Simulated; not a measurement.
Input

```yaml
crystal:
  lattice:
    - [3.4841536656, 0.0, 0.0]
    - [-1.7420768328, 3.0173655851, 0.0]
    - [0.0, 0.0, 5.5867162251]
  atoms:
    - { symbol: Gd, position: [0.3333333333, 0.6666666667, 0.25], spin: 7.214, spin_axis: [0, 0, 1] }
    - { symbol: Gd, position: [0.6666666667, 0.3333333333, 0.75], spin: 7.214, spin_axis: [0, 0, 1] }
hamiltonian:
  xc: lda
  pseudopotentials:
    kind: paw_fr
    paw:
      Gd: "pseudopotentials/Gd.paw"
basis:
  ecutwfc: 420
  fft_grid_basis: typed
kpoints:
  mp_grid: { grid: [10, 10, 6], shift: [0, 0, 0] }
magnetization:
  noncollinear: true
  spin_orbit: true
scf:
  occupations: { method: fermi_dirac, width: 0.05 }
```

and its output:

```
Warning: the record states the generating functional pbe (its physics header spells it `PBE`), which answers neither for hamiltonian.xc's functional nor for the lda family's — results may be inconsistent (PPs are generated against a specific XC)
band count auto-derived: 60, from the close of a first SCF at 44 (N_el = 36.0; filled up to band 36; 44 by the electrons, moments and atoms)
Engine: dft, x86_64-unknown-linux-gnu
Pseudopotentials: kind: paw_fr
Pseudopotential: Gd, paw_fr, valence charge 18, recommended cutoff 420 eV (normal) 
Functional definition: SPW92
  exchange = slater_x
  correlation = pw_c
Crystal: 2 atoms, lattice volume = 58.733 Å³
Basis set: ecut = 420 eV, 1117 PW (Γ)
Bands: 44, of which v1, the nominal top of the filled ones, is band 36 counted from 1 (35 counted from 0)
Symmetry: 12 space group operations + 12 with time reversal
Magnetic group: BNS 194.270 (UNI 1500), of the structure as read, at distance tolerance 3.9e-5 Å
k-points: 56 of 600 (time reversal used)
Projection manifold: j_resolved (fully-relativistic pseudo-atomic orbitals)
Non-local potential: Gd, projectors of the file, l = 0: 3, l = 1: 4, l = 2: 4, l = 3: 6
PAW form: soft (Blöchl's): semilocal exchange-correlation on the pseudo side does not see the compensation charge
PAW frozen core: Gd, regenerated for the run's functional, and the local potential with it (the file was generated under x = pbe(κ = 0.804, μ = 0.2195149727645171), c = pbe(β = 0.06672455060314922))
PAW one-centre angular grid: Gd, 590 points (default); XC on 64 Gauss nodes
Initial density: superposition of atomic densities (chi_scale 0.1, normalization cell)
Starting moments: Σ|m| = 14.428 μB on 2 of 2 sites
Initial wavefunctions: pseudopotential atomic-orbital guess
Functional: x = slater, c = lda
SCF iter   1: F=—  HF=-18268.986217 eV  |F-HF|=—  |Δ(HF+E_count)|=         —  Δρ=5.19e-1  dr2=2.84e0  dr2_m=3.63e1  ethr=3.10e-3  |M|=1.56e1 ∫|m|=1.56e1 μB  |m|>n=0.0e0 m-floor=0.0e0 τ_xc=2.5e-47  β_m=1.00  ⟨swp⟩=6.8  Hψ=12763  notcnv=0
spin=Noncollinear: Kerker preconditioning applied to the charge; magnetization (m_x, m_y, m_z) channels mix plain (no charge-response kernel on spin).
SCF iter   2: F=—  HF=-18263.364062 eV  |F-HF|=—  |Δ(HF+E_count)|=    5.62e0  Δρ=2.39e-2  dr2=8.73e-2  dr2_m=7.68e-2  ethr=3.10e-3  |M|=1.45e1 ∫|m|=1.45e1 μB  |m|>n=0.0e0 m-floor=0.0e0 τ_xc=2.4e-19  β_m=0.30  ⟨swp⟩=5.5  Hψ=6455  notcnv=0  defer=3
SCF iter   3: F=—  HF=-18268.561738 eV  |F-HF|=—  |Δ(HF+E_count)|=    5.20e0  Δρ=4.10e-2  dr2=8.89e-1  dr2_m=2.27e-1  ethr=2.42e-4  |M|=1.52e1 ∫|m|=1.52e1 μB  |m|>n=0.0e0 m-floor=0.0e0 τ_xc=2.9e-19  β_m=1.00  ⟨swp⟩=4.9  Hψ=6424  notcnv=1
SCF iter   4: F=—  HF=-18270.340924 eV  |F-HF|=—  |Δ(HF+E_count)|=    1.78e0  Δρ=1.91e-2  dr2=2.25e-1  dr2_m=1.25e-3  ethr=2.42e-4  |M|=1.50e1 ∫|m|=1.50e1 μB  |m|>n=0.0e0 m-floor=0.0e0 τ_xc=3.1e-19  β_m=0.30  ⟨swp⟩=5.8  Hψ=6811  notcnv=0  defer=7
SCF iter   5: F=—  HF=-18271.750807 eV  |F-HF|=—  |Δ(HF+E_count)|=    1.41e0  Δρ=5.77e-3  dr2=5.00e-3  dr2_m=4.50e-3  ethr=2.42e-4  |M|=1.48e1 ∫|m|=1.48e1 μB  |m|>n=0.0e0 m-floor=0.0e0 τ_xc=3.4e-19  β_m=0.30  ⟨swp⟩=4.8  Hψ=5636  notcnv=0
...
spin=Noncollinear: Kerker preconditioning applied to the charge; magnetization (m_x, m_y, m_z) channels mix plain (no charge-response kernel on spin).
SCF iter   2: F=-18273.159475 eV  HF=-18273.159475 eV  |F-HF|=6.26e-10  |Δ(HF+E_count)|=   2.89e-7  Δρ=1.81e-6  dr2=2.18e-9  dr2_m=4.50e-10  ethr=2.11e-11  |M|=1.48e1 ∫|m|=1.48e1 μB  |m|>n=0.0e0 m-floor=0.0e0 τ_xc=3.3e-19  ⟨swp⟩=7.8  Hψ=13089  notcnv=0
SCF 2 converged in 2 iterations: F = -18273.159475 eV  dr2 = 2.18e-9
SCF converged after 23 iterations (21 of them on 44 bands)
Magnetization: |M| = 14.7534 μB,  M = (-0.0000, -0.0000, +14.7534) μB
Absolute magnetization: 14.7536 μB (∫|m|, with the PAW one-centre terms)
  site 0: m = (+0.0000, +0.0000, +7.1624) μB, |m| = 7.1624 μB  (R = 1.42 Å)
  site 1: m = (+0.0000, -0.0000, +7.1624) μB, |m| = 7.1624 μB  (R = 1.42 Å)
Free energy (F): -18273.159475 eV
Harris-Foulkes:  -18273.159475 eV  (|F-HF|=6.26e-10)
Internal energy: -18273.126294 eV  (E = F + TS)
E sigma→0 (E₀):  -18273.142885 eV
Entropy (-TS):   -0.033181 eV (-16.591 meV/atom)
Fermi energy:    13.663643 eV
--- Per-component energies (eV) ---
  E_band       = -3.591138
  E_kinetic    = 809.547872
  E_local      = -3993.720259  (includes V_loc(G=0)·N_el)
  E_nonlocal   = 593.990299
  E_hartree    = 1656.113148
  E_xc         = -462.383421
  E_vxc        = -504.893476  (∫ρ·V_xc dr)
  E_paw        = -12511.946189  (= ΣΔE_a)
  E_vpaw       = -220.745114  (= ΣTr[D̂ρ^β])
  E_aug_tail   = 0.000000  (compensation charges beyond the density's cutoff)
  E_ewald      = -4367.287730
  E_core_change = 2.559986  (= ΣΔE_core)
  E_smearing   = -0.033181  (= −TS)
  E_closure    = 0.000000  (closes the sum)
  Σ components = -18273.159475   (vs F -18273.159475, Δ=0.00e0)
--- Band table (eV; the first three rows and the last of 56) ---
  k-point 0: bands = ["-31.1414", "-31.0263", "-28.1998", "-28.0572", "-11.0249", "-10.7896", "-10.6568", "-10.0389", "-6.9843", "-6.8153", "-6.3486", "-6.2483", "-5.7327", "-5.0689", "-4.7525", "-4.5559", "8.5800", "9.1114", "9.1170", "9.1883", "9.2197", "9.2958", "9.3040", "9.3500", "9.3765", "9.4360", "9.5145", "9.5967", "9.6229", "9.6571", "9.8037", "9.8049", "11.1040", "11.9235", "13.9632", "14.0554", "14.1122", "14.1485", "14.1773", "14.2548", "14.3367", "14.3908", "14.4541", "14.4972", "14.5624", "14.5779", "14.7433", "14.7647", "15.0023", "15.2320", "15.2395", "15.3538", "15.7039", "15.9503", "16.0896", "16.2610", "16.2795", "16.3834", "16.5659", "16.5820"]
  k-point 1: bands = ["-31.1338", "-31.0341", "-28.1905", "-28.0669", "-11.0084", "-10.8046", "-10.6153", "-10.0800", "-6.9731", "-6.8268", "-6.3141", "-6.1790", "-5.7821", "-5.1596", "-4.7395", "-4.5693", "8.8043", "9.1117", "9.1159", "9.1892", "9.2161", "9.2986", "9.3107", "9.3671", "9.4225", "9.5227", "9.5858", "9.5950", "9.6294", "9.6611", "9.8060", "9.8062", "11.0752", "11.8952", "13.9702", "14.0262", "14.1158", "14.1345", "14.1698", "14.2556", "14.3048", "14.3625", "14.4708", "14.5134", "14.5976", "14.5998", "14.7463", "14.7641", "14.9108", "14.9853", "15.0613", "15.1080", "15.5458", "15.7662", "15.9647", "16.0768", "16.1358", "16.1707", "16.6365", "16.8704"]
  k-point 2: bands = ["-31.1129", "-31.0554", "-28.1647", "-28.0934", "-10.9639", "-10.8463", "-10.5017", "-10.1924", "-6.9425", "-6.8580", "-6.2156", "-5.9837", "-5.9101", "-5.3973", "-4.7040", "-4.6057", "9.1094", "9.1135", "9.1923", "9.2076", "9.3077", "9.3242", "9.3458", "9.3911", "9.4247", "9.5438", "9.5866", "9.6449", "9.6655", "9.8086", "9.8099", "10.2232", "10.8452", "11.6711", "13.9451", "13.9666", "14.1133", "14.1254", "14.1542", "14.2197", "14.2410", "14.3151", "14.4288", "14.5188", "14.5648", "14.6173", "14.6378", "14.6567", "14.7544", "14.7651", "14.8346", "15.0084", "15.2173", "15.4019", "15.6292", "15.8287", "15.8508", "16.0124", "16.3011", "16.4872"]
  k-point 55: bands = ["-31.0110", "-31.0110", "-28.0379", "-28.0379", "-11.2405", "-11.2119", "-10.4414", "-10.4228", "-7.5319", "-7.4978", "-6.4047", "-6.3347", "-5.9075", "-5.6032", "-5.3646", "-5.0960", "9.1243", "9.1273", "9.2030", "9.2199", "9.2726", "9.2892", "9.4290", "9.4329", "9.4884", "9.5122", "9.6358", "9.6579", "9.7966", "9.8006", "12.4820", "12.5602", "13.1023", "13.1608", "13.2724", "13.4153", "13.6407", "13.7622", "14.0559", "14.0896", "14.0904", "14.1697", "14.1965", "14.2602", "14.3057", "14.3671", "14.4067", "14.4875", "14.5589", "14.5613", "14.6950", "14.7542", "14.9575", "14.9773", "15.3752", "15.5696", "16.2415", "16.3947", "17.4404", "17.5489"]
```

Open f shells have many self-consistent states, so the state found may not be the lowest.

Run time: the run behind this (2 atoms in its input) took 24 s of wall time on 4 threads (processor not recorded). The program was a development build.
